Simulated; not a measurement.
**Convergence notes, G0W0 on MgTe (rocksalt)**

MgTe (rocksalt), relaxed with r2SCAN; one-shot G0W0 without spin-orbit coupling. The calculation is spin-unpolarised, and the structure need not be a phase that has been made.

```cif
data_structure
_symmetry_space_group_name_H-M 'P 1'
_symmetry_Int_Tables_number 1
_cell_length_a 4.2079
_cell_length_b 4.2079
_cell_length_c 4.2079
_cell_angle_alpha 60.000
_cell_angle_beta 60.000
_cell_angle_gamma 60.000
_cell_volume 52.68
loop_
_atom_site_label
_atom_site_type_symbol
_atom_site_fract_x
_atom_site_fract_y
_atom_site_fract_z
_atom_site_occupancy
Mg1 Mg 0.00000 0.00000 0.00000 1
Te1 Te 0.50000 0.50000 0.50000 1
```

Gaps are read over the mesh points alone. G0W0 values are finite-basis, finite-mesh values.
```csv
start,potentials,frequency model,mesh,empty bands,screening cutoff (eV),Kohn-Sham gap (eV),G0W0 gap (eV)
r2SCAN,PAW,contour deformation,6×6×6,119,100,0.99,1.47
r2SCAN,PAW,contour deformation,6×6×6,288,180,0.99,1.58
r2SCAN,PAW,contour deformation,6×6×6,560,260,0.99,1.62
HSE06,PAW,contour deformation,6×6×6,288,180,1.07,1.59
PBE,PAW,contour deformation,6×6×6,288,180,0.45,1.29
PBE0,PAW,contour deformation,6×6×6,288,180,1.72,1.77
r2SCAN,PAW,Godby-Needs pole,6×6×6,288,180,0.99,1.54
r2SCAN,PAW,contour deformation,8×8×8,85,80,1.00,1.42
r2SCAN,norm-conserving,contour deformation,6×6×6,288,180,0.99,1.57
```

G0W0 moves the gap on the mesh from 0.99 eV (r2SCAN) to 1.62 eV (Γ to X). Renormalisation factors Z lie between 0.75 and 0.81.

Raising bands and cutoff together moves the gap by +0.11 eV (100 to 180 eV), then +0.04 eV (180 to 260 eV); the last step is still large, so the basis limit isn't reached. Starting from HSE06 (1.07 eV against r2SCAN's 0.99 eV) gives 1.59 eV, +0.01 eV from G0W0@r2SCAN at the same screening cutoff. Starting from PBE (0.45 eV against r2SCAN's 0.99 eV) gives 1.29 eV, -0.29 eV from G0W0@r2SCAN at the same screening cutoff. Starting from PBE0 (1.72 eV against r2SCAN's 0.99 eV) gives 1.77 eV, +0.19 eV from G0W0@r2SCAN at the same screening cutoff. The Godby-Needs plasmon pole differs from contour deformation by -0.04 eV. Norm-conserving potentials (wave cutoff 1230 eV against 500 eV) shift the quasiparticle gap by -0.01 eV and the r2SCAN gap by 0.00 eV. r2SCAN runs take a wave cutoff of 500 eV.

Run times: 9 timed runs behind this (inputs of 2 atoms) took 11 s to 2.6 min of wall time each (median 47 s), on one NVIDIA H100 GPU, with 2 threads of AMD EPYC 7R13 (Zen 3). The hosts were shared with other jobs. The program was a development build.
